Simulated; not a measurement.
**LiTaF₆ (P-6) at 2 levels of theory**

One geometry, relaxed with PBE; plane waves with PAW potentials, scalar-relativistic. No spin polarisation. Gaps are the least over mesh and band path; pressure is positive in compression.

```cif
data_structure
_symmetry_space_group_name_H-M 'P 1'
_symmetry_Int_Tables_number 1
_cell_length_a 5.0600
_cell_length_b 5.0600
_cell_length_c 5.1753
_cell_angle_alpha 90.000
_cell_angle_beta 90.000
_cell_angle_gamma 120.000
_cell_volume 114.75
loop_
_atom_site_label
_atom_site_type_symbol
_atom_site_fract_x
_atom_site_fract_y
_atom_site_fract_z
_atom_site_occupancy
Li1 Li 0.33333 0.66667 0.50000 1
Ta1 Ta 0.66667 0.33333 0.00000 1
F1 F 0.98313 0.38188 0.23494 1
F2 F 0.61812 0.60125 0.23494 1
F3 F 0.39875 0.01687 0.23494 1
F4 F 0.98313 0.38188 0.76506 1
F5 F 0.61812 0.60125 0.76506 1
F6 F 0.39875 0.01687 0.76506 1
```

| level | cutoff (eV) | k mesh | gap (eV) | pressure (GPa) |
| --- | --- | --- | --- | --- |
| PBE | 420 | 6×6×6 | 5.54 | 0.0 |

Problem. What comes out on the same cell with PBEsol?

Solution.
```json
{"level": "PBEsol", "cutoff (eV)": "420", "k mesh": "6×6×6", "gap (eV)": "5.48", "pressure (GPa)": "-3.0"}
```

Spin-orbit coupling matters for the bands of heavy elements and is left out.

The structure comes from a generated guess; another structure or a mixture of phases may lie lower.

Wall-clock times with 8 atoms in the input, where recorded: PBE cell relaxation, 2 min; PBE single point, 2.5 min; PBEsol single point, 2.8 min. They ran on one thread of Arm Neoverse V1. The times give a sense of scale, and aren't a controlled comparison. The hosts were shared, so the times are rough. The program was a development build.
